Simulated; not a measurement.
# YSi2 (MoSi2-type structure): a workflow

Computed with an electronic-structure code (plane waves, PAW, 420 eV cutoff): PBE, scalar-relativistic, no spin polarisation, 14×14×14 k-mesh, Gaussian smearing of 0.05 eV; PAW files: the program's generated set soft_2.

The start was a prototype's sites filled with these elements. The Crystallography Open Database lists the compound in space group P6/mmm, so this is a trial structure.

The first cell:

```
Y Si
1.0
    -1.82777    1.82777    4.47355
     1.82777   -1.82777    4.47355
     1.82777    1.82777   -4.47355
Y Si
1 2
Direct
  0.00000 0.00000 0.00000
  0.33530 0.33530 0.00000
  0.66470 0.66470 0.00000
```

The runs in order:

```csv
run,level,k-mesh,kind,V (Å³/atom),P (GPa),E − E(final) (meV/atom),gap on the mesh (eV)
1,PBE,14×14×14,cell and atoms relaxed,19.10,0.0,0.0,metal
```

Cell and atoms are those of this level's equilibrium.

The final structure (symmetry read at 0.01 Å). It takes space group I4/mmm (No. 139, tetragonal). The conventional cell has a = 3.393 Å, b = 3.393 Å, c = 9.956 Å, α = 90.00°, β = 90.00°, γ = 90.00°. Y (site symmetry 4/mmm) has 10 Si at 2.95 to 3.14 Å as nearest neighbours. Si (site symmetry 4mm) is surrounded by 4 Si at 2.57 Å and 1 Y at 2.95 Å. (Shells end 15 % past the nearest neighbour.)

| atom | site | symmetry | x | y | z |
| --- | --- | --- | --- | --- | --- |
| Y | 2a | 4/mmm | 0.0000 | 0.0000 | 0.0000 |
| Si | 4e | 4mm | 0.0000 | 0.0000 | 0.2963 |

- At the final geometry the gap, band path included, is zero (metallic).
- The equation of state gives B0 = 84 GPa and B0′ = 4.3.
- Against the elements' standard states, run alike and uncorrected, the formation energy is -0.32 eV/atom.
- The runs in the table took roughly 2.2 core-minutes.

**Reading the result.**

With 19 valence electrons in the calculation's cell and no magnetic order, the bands, two electrons each, can't all be full or empty: band theory demands a metal. (Only strong correlation, outside this picture, could make a Mott insulator of it.)

Spin polarisation wasn't tried.

Hardware for the timed run behind this: 2 threads of Arm Neoverse V2. The host was shared, and the program was a development build.
